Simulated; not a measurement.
# armchair SiC nanoribbon (N = 8, H edges): bands under strain

What gap, if any, does the armchair SiC nanoribbon (N = 8, H edges) have, and how does it change under strain?

Method: DFT PBE, plane waves, PAW; relaxation of a wire's period, in the first sound run; inputs show where later runs differ.

## (1) Set-up

The cell holds 20 atoms: 8 Si, 8 C and 4 H. Cell: a = 20.311 Å, b = 7.000 Å, c = 5.370 Å, α = 90.0°, β = 90.0°, γ = 90.0°. Vacuum lies along a and b. The structure's axis is c.

## (2) Relaxing the period

Band widths follow the bond lengths, so the wire is relaxed first. The atoms and the third cell vector are free; the box across stays fixed as vacuum. A Fermi-Dirac smearing is set since the result may be a metal. The pressure printed is a third of the stress's trace over the whole box, vacuum included; only the stress along the axis is relaxed.

input.yaml reads:

```yaml
crystal:
  lattice:
    - [20.311, 0.0, 0.0]
    - [0.0, 7.0, 0.0]
    - [0.0, 0.0, 5.37]
  atoms:
    - { symbol: Si, position: [0.232866726, 0.5, 0.0] }
    - { symbol: Si, position: [0.385511645, 0.5, 0.0] }
    - { symbol: Si, position: [0.538156564, 0.5, 0.0] }
    - { symbol: Si, position: [0.690801482, 0.5, 0.0] }
    - { symbol: C, position: [0.232866726, 0.5, 0.333333333] }
    - { symbol: C, position: [0.385511645, 0.5, 0.333333333] }
    - { symbol: C, position: [0.538156564, 0.5, 0.333333333] }
    - { symbol: C, position: [0.690801482, 0.5, 0.333333333] }
    - { symbol: H, position: [0.82767025, 0.5, 0.367783985] }
    - { symbol: H, position: [0.187243803, 0.5, 0.432960894] }
    - { symbol: Si, position: [0.309189185, 0.5, 0.5] }
    - { symbol: Si, position: [0.461834104, 0.5, 0.5] }
    - { symbol: Si, position: [0.614479023, 0.5, 0.5] }
    - { symbol: Si, position: [0.767123942, 0.5, 0.5] }
    - { symbol: C, position: [0.309189185, 0.5, 0.833333333] }
    - { symbol: C, position: [0.461834104, 0.5, 0.833333333] }
    - { symbol: C, position: [0.614479023, 0.5, 0.833333333] }
    - { symbol: C, position: [0.767123942, 0.5, 0.833333333] }
    - { symbol: H, position: [0.172320418, 0.5, 0.867783985] }
    - { symbol: H, position: [0.812746864, 0.5, 0.932960894] }
kpoints:
  mp_grid: { grid: [1, 1, 15] }
scf:
  occupations: { method: fermi_dirac, width: 0.05 }
hamiltonian:
  xc: pbe
relax:
  cell: { fix: [a, b, alpha, beta, gamma] }
  max_steps: 45
  f_tol: 0.03
```

On the command line:

```
dft run input.yaml --threads 4 --pin off --max-ram 16384MiB --backend cpu --events-out ev --progress --plain --runs-dir out
```

Numbers of over 12 decimals in the logs are rounded to 6 here.

Output:

```text
Engine: dft, aarch64-unknown-linux-gnu
Pseudopotentials: kind: paw
Pseudopotential: Si, paw, valence charge 4, recommended cutoff 420 eV (normal), Si.paw
Pseudopotential: C, paw, valence charge 4, recommended cutoff 420 eV (normal), C.paw
Pseudopotential: H, paw, valence charge 1, recommended cutoff 420 eV (normal), H.paw
Functional definition: PBE
  parameter kappa = 0.804
  parameter beta = 0.066725
  exchange = pbe_x(kappa = kappa, mu = beta*pi^2/3)
  correlation = pbe_c(beta = beta)
Crystal: 20 atoms, lattice volume = 763.490 Å³
Basis set: ecut = 420 eV, 14897 PW (Γ), exchange–correlation on 288×96×72 points (8 copies of the dense FFT grid, shifted against one another)
Bands: 54, of which v1, the nominal top of the filled ones, is band 34 counted from 1 (33 counted from 0)
Symmetry: 4 space group operations
Space group: Pmc21 (ITA 26), of the structure as read, at distance tolerance 9.1e-5 Å
k-points: 8 of 15 (time reversal used)
Non-local potential: Si, projectors of the file, l = 0: 2, l = 1: 2, l = 2: 2
Non-local potential: C, projectors of the file, l = 0: 2, l = 1: 2, l = 2: 1
Non-local potential: H, projectors of the file, l = 0: 2, l = 1: 1
PAW form: soft (Blöchl's): semilocal exchange-correlation on the pseudo side does not see the compensation charge
PAW one-centre angular grid: Si, 110 points (default); XC on 64 Gauss nodes
PAW one-centre angular grid: C, 110 points (default); XC on 64 Gauss nodes
PAW one-centre angular grid: H, 110 points (default); XC on 64 Gauss nodes
Initial density: superposition of atomic densities (neutral atoms: chi_scale 0, normalization atom), corrected by the library's trained network
Initial wavefunctions: pseudopotential atomic-orbital guess
Functional: x = pbe(κ = 0.804, μ = 0.219515), c = pbe(β = 0.066725)
SCF iter   1: F=—  HF=-7151.393887 eV  |F-HF|=—  |Δ(HF+E_count)|=         —  Δρ=1.87e-3  dr2=4.58e-2  ethr=1.77e-3  ⟨swp⟩=9.5  Hψ=2645  notcnv=0  defer=35
preconditioner: auto → Resta (q_TF=auto, 1.823 Å⁻¹)  ε∞=2.2  [insulator: Δε(μ)=2.212 eV  Ē_g=10.082 eV  σ=0.050 eV  W_gap=1.00  n_scr=84 (ndim 8)  ℏωp=11.1 eV  f_vac=0.544  D(μ)=0.00/eV (n_scr^D=0)  ε∞_Penn≈2.2  vacuum switching on, ρ_ref=7.4e-3 e/Å³]
SCF iter   2: F=—  HF=-7151.403811 eV  |F-HF|=—  |Δ(HF+E_count)|=   9.92e-3  Δρ=1.03e-3  dr2=1.07e-2  ethr=6.73e-5  ⟨swp⟩=2.5  Hψ=777  notcnv=0  defer=85
SCF iter   3: F=—  HF=-7151.409855 eV  |F-HF|=—  |Δ(HF+E_count)|=   6.04e-3  Δρ=4.33e-4  dr2=3.34e-3  ethr=1.58e-5  ⟨swp⟩=2.2  Hψ=664  notcnv=0  defer=85
SCF iter   4: F=—  HF=-7151.410104 eV  |F-HF|=—  |Δ(HF+E_count)|=   2.48e-4  Δρ=1.24e-4  dr2=1.62e-4  ethr=4.91e-6  ⟨swp⟩=2.1  Hψ=596  notcnv=0  defer=85
SCF iter   5: F=—  HF=-7151.410125 eV  |F-HF|=—  |Δ(HF+E_count)|=   2.10e-5  Δρ=5.27e-5  dr2=2.54e-5  ethr=2.38e-7  ⟨swp⟩=2.0  Hψ=605  notcnv=0  defer=85
SCF iter   6: F=—  HF=-7151.410983 eV  |F-HF|=—  |Δ(HF+E_count)|=   8.58e-4  Δρ=1.77e-5  dr2=3.88e-6  ethr=3.74e-8  ⟨swp⟩=2.4  Hψ=667  notcnv=0  defer=87
SCF iter   7: F=—  HF=-7151.410984 eV  |F-HF|=—  |Δ(HF+E_count)|=   1.32e-6  Δρ=5.57e-6  dr2=3.79e-7  ethr=5.70e-9  ⟨swp⟩=2.0  Hψ=573  notcnv=0  defer=87
SCF iter   8: F=-7151.410984 eV  HF=-7151.410984 eV  |F-HF|=1.06e-9  |Δ(HF+E_count)|=   1.01e-7  Δρ=2.31e-6  dr2=5.03e-8  ethr=1.47e-10  ⟨swp⟩=5.0  Hψ=1451  notcnv=0
SCF 1 converged in 8 iterations: F = -7151.410984 eV  dr2 = 5.03e-8
  greatest PAW one-centre occupation: 0.652 electrons in one spin orbital (limit 2), on the C atom at site 17 (counted from 0), in its partial waves of l = 0
relax step   1: F+E_penalty+E_count = -7151.41098431 eV  Δ(F+E_penalty+E_count) = +0.000e0 eV  max|allowed force component| = 1.889e0 eV/Å  Δτ_max = 0.0000 Å  P = +0.066 GPa  Ω = 763.490 Å³  fix = [a, b, alpha, beta, gamma]  reactions: a +0.214, b +0.340 GPa  (8 SCF iters, dr2 threshold 1.00e-7 eV, accepted)
Crystal: 20 atoms, lattice volume = 765.373 Å³
Basis set: ecut = 420 eV, 14921 PW (Γ), exchange–correlation on 288×96×72 points (8 copies of the dense FFT grid, shifted against one another)
Initial density: handed on by an earlier stage of this run
Initial wavefunctions: those handed on with the density
iter 1 solved again at ethr=3.99e-5 eV; its pass at ethr=3.10e-3 eV (dr2=2.71e-2 eV) is discarded
SCF iter   1: F=—  HF=-7151.587994 eV  |F-HF|=—  |Δ(HF+E_count)|=         —  Δρ=2.29e-3  dr2=2.73e-2  ethr=3.99e-5  ⟨swp⟩=4.1  Hψ=2088  notcnv=0
preconditioner: auto → Resta (q_TF=auto, 1.822 Å⁻¹)  ε∞=2.2  [insulator: Δε(μ)=2.254 eV  Ē_g=10.066 eV  σ=0.050 eV  W_gap=1.00  n_scr=84 (ndim 8)  ℏωp=11.1 eV  f_vac=0.549  D(μ)=0.00/eV (n_scr^D=0)  ε∞_Penn≈2.2  vacuum switching on, ρ_ref=7.3e-3 e/Å³]
SCF iter   2: F=—  HF=-7151.582722 eV  |F-HF|=—  |Δ(HF+E_count)|=   5.27e-3  Δρ=1.04e-3  dr2=5.37e-3  ethr=3.99e-5  ⟨swp⟩=3.0  Hψ=708  notcnv=0
SCF iter   3: F=—  HF=-7151.582211 eV  |F-HF|=—  |Δ(HF+E_count)|=   5.11e-4  Δρ=3.53e-4  dr2=1.06e-3  ethr=7.90e-6  ⟨swp⟩=2.1  Hψ=603  notcnv=0
SCF iter   4: F=—  HF=-7151.582878 eV  |F-HF|=—  |Δ(HF+E_count)|=   6.68e-4  Δρ=8.56e-5  dr2=8.04e-5  ethr=1.56e-6  ⟨swp⟩=2.0  Hψ=676  notcnv=0
SCF iter   5: F=—  HF=-7151.582878 eV  |F-HF|=—  |Δ(HF+E_count)|=   3.66e-7  Δρ=2.78e-5  dr2=1.11e-5  ethr=1.18e-7  ⟨swp⟩=2.2  Hψ=608  notcnv=0
SCF iter   6: F=-7151.582878 eV  HF=-7151.582878 eV  |F-HF|=2.74e-7  |Δ(HF+E_count)|=   5.78e-9  Δρ=1.09e-5  dr2=8.37e-7  ethr=2.94e-9  ⟨swp⟩=5.0  Hψ=1418  notcnv=0
SCF 2 converged in 6 iterations: F = -7151.582878 eV  dr2 = 8.37e-7
relax step   2: F+E_penalty+E_count = -7151.58287839 eV  Δ(F+E_penalty+E_count) = -1.719e-1 eV  max|allowed force component| = 7.774e-1 eV/Å  Δτ_max = 0.0507 Å  P = +0.028 GPa  Ω = 765.373 Å³  energy of the carried Pulay correction = -8.209e-4 eV  fix = [a, b, alpha, beta, gamma]  reactions: a +0.067, b +0.334 GPa  (6 SCF iters, dr2 threshold 2.00e-6 eV, accepted)
Crystal: 20 atoms, lattice volume = 765.422 Å³
iter 1 solved again at ethr=2.25e-5 eV; its pass at ethr=3.10e-3 eV (dr2=1.53e-2 eV) is discarded
SCF iter   1: F=—  HF=-7151.618106 eV  |F-HF|=—  |Δ(HF+E_count)|=         —  Δρ=1.55e-3  dr2=1.56e-2  ethr=2.25e-5  ⟨swp⟩=3.2  Hψ=1784  notcnv=0
preconditioner: auto → Resta (q_TF=auto, 1.822 Å⁻¹)  ε∞=2.2  [insulator: Δε(μ)=2.308 eV  Ē_g=10.089 eV  σ=0.050 eV  W_gap=1.00  n_scr=84 (ndim 8)  ℏωp=11.1 eV  f_vac=0.549  D(μ)=0.00/eV (n_scr^D=0)  ε∞_Penn≈2.2  vacuum switching on, ρ_ref=7.4e-3 e/Å³]
SCF iter   2: F=—  HF=-7151.614743 eV  |F-HF|=—  |Δ(HF+E_count)|=   3.36e-3  Δρ=6.14e-4  dr2=2.35e-3  ethr=2.25e-5  ⟨swp⟩=2.0  Hψ=655  notcnv=0
SCF iter   3: F=—  HF=-7151.614492 eV  |F-HF|=—  |Δ(HF+E_count)|=   2.50e-4  Δρ=3.00e-4  dr2=6.06e-4  ethr=3.45e-6  ⟨swp⟩=2.0  Hψ=596  notcnv=0
SCF iter   4: F=—  HF=-7151.615268 eV  |F-HF|=—  |Δ(HF+E_count)|=   7.76e-4  Δρ=8.25e-5  dr2=5.83e-5  ethr=8.91e-7  ⟨swp⟩=2.4  Hψ=707  notcnv=0
SCF iter   5: F=—  HF=-7151.615270 eV  |F-HF|=—  |Δ(HF+E_count)|=   1.57e-6  Δρ=2.20e-5  dr2=6.11e-6  ethr=8.58e-8  ⟨swp⟩=2.8  Hψ=706  notcnv=0
SCF iter   6: F=-7151.615270 eV  HF=-7151.615269 eV  |F-HF|=1.22e-7  |Δ(HF+E_count)|=   2.68e-7  Δρ=7.22e-6  dr2=3.46e-7  ethr=2.94e-9  ⟨swp⟩=5.0  Hψ=1432  notcnv=0
SCF 3 converged in 6 iterations: F = -7151.615270 eV  dr2 = 3.46e-7
  greatest PAW one-centre occupation: 0.654 electrons in one spin orbital (limit 2), on the C atom at site 4 (counted from 0), in its partial waves of l = 0
relax step   3: F+E_penalty+E_count = -7151.61526951 eV  Δ(F+E_penalty+E_count) = -3.239e-2 eV  max|allowed force component| = 6.116e-2 eV/Å  Δτ_max = 0.0263 Å  P = +0.138 GPa  Ω = 765.422 Å³  energy of the carried Pulay correction = -8.421e-4 eV  fix = [a, b, alpha, beta, gamma]  reactions: a +0.030, b +0.330 GPa  (6 SCF iters, dr2 threshold 2.00e-6 eV, accepted)
[...]
relax step   4: F+E_penalty+E_count = -7151.61558800 eV  Δ(F+E_penalty+E_count) = -3.185e-4 eV  max|allowed force component| = 2.577e-2 eV/Å  Δτ_max = 0.0070 Å  P = +0.100 GPa  Ω = 765.548 Å³  energy of the carried Pulay correction = -8.971e-4 eV  fix = [a, b, alpha, beta, gamma]  reactions: a -0.021, b +0.330 GPa  (5 SCF iters, dr2 threshold 2.34e-7 eV, accepted)
Initial wavefunctions: pseudopotential atomic-orbital guess (no wavefunctions were taken with the density)
iter 1 solved again at ethr=5.44e-7 eV; its pass at ethr=3.10e-3 eV (dr2=3.70e-4 eV) is discarded
SCF iter   1: F=—  HF=-7151.615373 eV  |F-HF|=—  |Δ(HF+E_count)|=         —  Δρ=1.47e-5  dr2=1.71e-7  ethr=5.44e-7  ⟨swp⟩=5.4  Hψ=3914  notcnv=0
eigensolver tolerance schedule: the retry pair's looser diagonalisation over-reported the residual by 2166.46 of it (diagonalisation noise at 0.61 of the residual, at the tolerance the schedule requests for it); recorded, not acted on — ethr = c·dr2/N_el stays at c = 1.0e-1
preconditioner: auto → Resta (q_TF=auto, 1.822 Å⁻¹)  ε∞=2.2  [insulator: Δε(μ)=2.293 eV  Ē_g=10.081 eV  σ=0.050 eV  W_gap=1.00  n_scr=84 (ndim 8)  ℏωp=11.1 eV  f_vac=0.548  D(μ)=0.00/eV (n_scr^D=0)  ε∞_Penn≈2.2  vacuum switching on, ρ_ref=7.4e-3 e/Å³]
SCF iter   2: F=—  HF=-7151.616350 eV  |F-HF|=—  |Δ(HF+E_count)|=   9.77e-4  Δρ=7.64e-6  dr2=4.93e-8  ethr=2.51e-10  ⟨swp⟩=3.2  Hψ=974  notcnv=0
SCF iter   3: F=—  HF=-7151.616409 eV  |F-HF|=—  |Δ(HF+E_count)|=   5.98e-5  Δρ=3.14e-6  dr2=1.03e-8  ethr=7.25e-11  ⟨swp⟩=2.2  Hψ=720  notcnv=0
SCF iter   4: F=—  HF=-7151.616423 eV  |F-HF|=—  |Δ(HF+E_count)|=   1.40e-5  Δρ=5.86e-7  dr2=4.45e-9  ethr=1.51e-11  ⟨swp⟩=2.6  Hψ=735  notcnv=0
SCF iter   5: F=—  HF=-7151.616424 eV  |F-HF|=—  |Δ(HF+E_count)|=   1.98e-7  Δρ=1.41e-7  dr2=2.12e-10  ethr=6.55e-12  ⟨swp⟩=2.0  Hψ=704  notcnv=0
SCF iter   6: F=-7151.616424 eV  HF=-7151.616424 eV  |F-HF|=3.39e-8  |Δ(HF+E_count)|=   2.66e-9  Δρ=8.38e-8  dr2=3.61e-11  ethr=1.00e-12  ⟨swp⟩=4.8  Hψ=1284  notcnv=0
SCF 5 converged in 6 iterations: F = -7151.616424 eV  dr2 = 3.61e-11
  greatest PAW one-centre occupation: 0.654 electrons in one spin orbital (limit 2), on the C atom at site 17 (counted from 0), in its partial waves of l = 0
relax step   5: F+E_penalty+E_count = -7151.61642360 eV  Δ(F+E_penalty+E_count) = -8.356e-4 eV  max|allowed force component| = 2.570e-2 eV/Å  Δτ_max = 0.0000 Å  P = +0.100 GPa  Ω = 765.548 Å³  fix = [a, b, alpha, beta, gamma]  reactions: a -0.022, b +0.331 GPa  stress off target by 7.56e-3 GPa on what of the cell is left free  SCF on the basis re-selected at this cell (its energy is not comparable with the rows above)  (6 SCF iters)
basis re-selected at this cell: Δ(F+E_penalty+E_count) = -8.356e-4 eV, ΔP = +0.001 GPa vs the last step (what re-selecting the basis moved, of the pressure what is left beyond the Pulay correction that the steps carried, after the strain that the cell walked since its last selection, with what the two solves' SCF thresholds leave and, on support functions, any second-order correction that the steps lacked; it is no m [...]
SCF converged after 6 iterations
Free energy (F): -7151.616424 eV
Harris-Foulkes:  -7151.616424 eV  (|F-HF|=3.39e-8)
Internal energy: -7151.616424 eV  (E = F + TS)
E sigma→0 (E₀):  -7151.616424 eV
Fermi energy:    -0.464488 eV
--- Per-component energies (eV) ---
  E_band       = -493.130042
  E_kinetic    = 1103.197615
  E_local      = -9104.021852  (includes V_loc(G=0)·N_el)
  E_nonlocal   = 428.946658
  E_hartree    = 4024.609723
  E_xc         = -861.178658
  E_vxc        = -894.603815  (∫ρ·V_xc dr)
  E_paw        = -4898.623786  (= ΣΔE_a)
  E_vpaw       = -75.863358  (= ΣTr[D̂ρ^β])
  E_aug_tail   = -0.005051  (compensation charges beyond the density's cutoff)
  E_ewald      = 2155.458927
  E_smearing   = -0.000000  (= −TS)
  E_closure    = 0.000000  (closes the sum)
  Σ components = -7151.616424   (vs F -7151.616424, Δ=0.00e0)
--- Forces (eV/Å), atoms counted from 1 ---
  atom   1  Si     0.00128564    -0.00000000    -0.00132522
  atom   2  Si     0.00247740    -0.00000000     0.00159630
  atom   3  Si     0.00186800    -0.00000000    -0.00112961
  atom   4  Si     0.00089880    -0.00000000    -0.00043686
  atom   5  C     -0.01357768     0.00000000    -0.01290135
  atom   6  C      0.00153939    -0.00000000    -0.00080062
  atom   7  C      0.00145351    -0.00000000     0.00085831
  atom   8  C      0.01532536    -0.00000000    -0.00159090
  atom   9  H     -0.02570003     0.00000000     0.01168352
  atom  10  H      0.00078545    -0.00000000     0.00405179
  atom  11  Si    -0.00089880     0.00000000    -0.00043686
  atom  12  Si    -0.00186800     0.00000000    -0.00112961
  atom  13  Si    -0.00247740     0.00000000     0.00159630
  atom  14  Si    -0.00128564     0.00000000    -0.00132522
  atom  15  C     -0.01532536     0.00000000    -0.00159090
  atom  16  C     -0.00145351     0.00000000     0.00085831
  atom  17  C     -0.00153939     0.00000000    -0.00080062
  atom  18  C      0.01357768    -0.00000000    -0.01290135
  atom  19  H      0.02570003    -0.00000000     0.01168352
  atom  20  H     -0.00078545     0.00000000     0.00405179
  max |Σ_I F_I| component: 1.07e-5 eV/Å
--- Stress (GPa, compression-positive) ---
       -0.022366      -0.000000      -0.000000
       -0.000000       0.330979      -0.000000
       -0.000000      -0.000000      -0.007563
  P = ⅓ Tr σ = 0.1004 GPa (1.004 kbar)
--- Relaxed structure (4 steps of the walk, 4 accepted, 1 SCFs on fresh bases) ---
  F+E_penalty+E_count = -7151.61642360 eV   max|allowed force component| = 2.570e-2 eV/Å   (the final SCF, on the basis selected at the relaxed cell)
  cell:  # Å, volume = 765.5479 Å³
    - [20.311, 0.0, 0.0]
    - [0.0, 7.0, 0.0]
    - [0.0, 0.0, 5.384471]
  atoms:
    - { symbol: Si, position: [0.236010, 0.500000, 0.00763467] }
    - { symbol: Si, position: [0.386247, 0.500000, 0.000523655] }
    - { symbol: Si, position: [0.538294, 0.500000, -0.000213102] }
    - { symbol: Si, position: [0.690913, 0.500000, -5.418682386669656e-5] }
    - { symbol: C, position: [0.233980, 0.500000, 0.331495] }
    - { symbol: C, position: [0.385438, 0.500000, 0.332981] }
    - { symbol: C, position: [0.537771, 0.500000, 0.332497] }
    - { symbol: C, position: [0.689877, 0.500000, 0.332805] }
    - { symbol: H, position: [0.827725, 0.500000, 0.369357] }
    - { symbol: H, position: [0.186634, 0.500000, 0.427052] }
    - { symbol: Si, position: [0.309087, 0.500000, 0.499946] }
    - { symbol: Si, position: [0.461706, 0.500000, 0.499787] }
    - { symbol: Si, position: [0.613753, 0.500000, 0.500524] }
    - { symbol: Si, position: [0.763990, 0.500000, 0.507635] }
    - { symbol: C, position: [0.310123, 0.500000, 0.832805] }
    - { symbol: C, position: [0.462229, 0.500000, 0.832497] }
    - { symbol: C, position: [0.614562, 0.500000, 0.832981] }
    - { symbol: C, position: [0.766020, 0.500000, 0.831495] }
    - { symbol: H, position: [0.172275, 0.500000, 0.869357] }
    - { symbol: H, position: [0.813366, 0.500000, 0.927052] }
```

Wall time 43 s (4 threads of Arm Neoverse V1, shared host); peak memory 1.2 GiB.

Relaxation path:

| step | energy less that of the first step (eV) | largest force component (eV/Å) | pressure (GPa) | volume (Å³) |
| --- | --- | --- | --- | --- |
| 1 | 0.0000 | 1.8893 | 0.07 | 763.49 |
| 2 | -0.1719 | 0.7774 | 0.03 | 765.37 |
| 3 | -0.2043 | 0.0612 | 0.14 | 765.42 |
| 4 | -0.2046 | 0.0258 | 0.10 | 765.55 |
| 5* | -0.2054 | 0.0257 | 0.10 | 765.55 |

Relaxation steps marked * repeat the geometry before them on a plane-wave basis chosen anew for their cell, so energy and pressure can jump there.

The run keeps the 4 symmetry operations that it works with, so distortions that break them were not tested.

| cell as run | before | after | change |
| --- | --- | --- | --- |
| c (Å) | 5.370 | 5.384 | +0.3 % |

The atoms that moved most (Å, along periodic axes as changes of fractional coordinates times the final cell, across vacuum about the mean position):

| atom | dx | dy | dz | length |
| --- | --- | --- | --- | --- |
| Si14 | -0.064 | 0.000 | 0.041 | 0.076 |
| Si1 | 0.064 | 0.000 | 0.041 | 0.076 |
| H20 | 0.012 | 0.000 | -0.032 | 0.034 |
| H10 | -0.012 | 0.000 | -0.032 | 0.034 |
| C18 | -0.023 | 0.000 | -0.010 | 0.025 |
| C5 | 0.023 | 0.000 | -0.010 | 0.025 |
| C15 | 0.019 | 0.000 | -0.003 | 0.019 |
| C8 | -0.019 | 0.000 | -0.003 | 0.019 |

Numbers from this step:

- cell length along the wire: 5.384 Å

The cell's length comes to 5.384 Å with spin left out.

[end of part 1 of 3]

[Logs are printed without paths, hosts, clocks, repeated set-up lines and the standing remarks that a program may print on its own settings, such as how far it seeks lower states.]

[Hosts, paths, dates, database ids (printed as entryN), source tags and the programs' standing remarks are cut or masked in the printed files.]
